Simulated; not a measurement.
An input (development build ahead of 0.2.0):

```yaml
crystal:
  lattice:
    - [4.02698053, 0.0, 0.0]
    - [0.0, 4.02698053, 0.0]
    - [0.0, 0.0, 4.02698053]
  atoms:
    - { symbol: Cs, position: [0, 0, 0] }
    - { symbol: Au, position: [0.53904066, 0.54778632, 0.48129152] }
basis:
  precision: f64
  xc_grid: 2
kpoints:
  mp_grid: { grid: [1, 1, 1], shift: [0.5, 0.5, 0.5] }
hamiltonian:
  xc: pbe
  dispersion: none
  pseudopotentials: { kind: nc }
magnetization:
  spin_polarized: false
scf:
  lower_state_search: "off"
  max_iter: 200
  occupations: { method: fixed }
  convergence: { dr2_threshold: "1e-10 eV" }
output:
  eigenvalues: true
  active_space: { bands: [v10, v1], virtuals_per_pair: 30, interaction: periodic }
```

The input is rewritten from the run's settings.

(1) The program stopped without a result. What is wrong?

## Answers

(1) Active-space Hamiltonians are refused on norm-conserving files that carry a model core charge. The cure is PAW or all-electron datasets, or files without a model core.
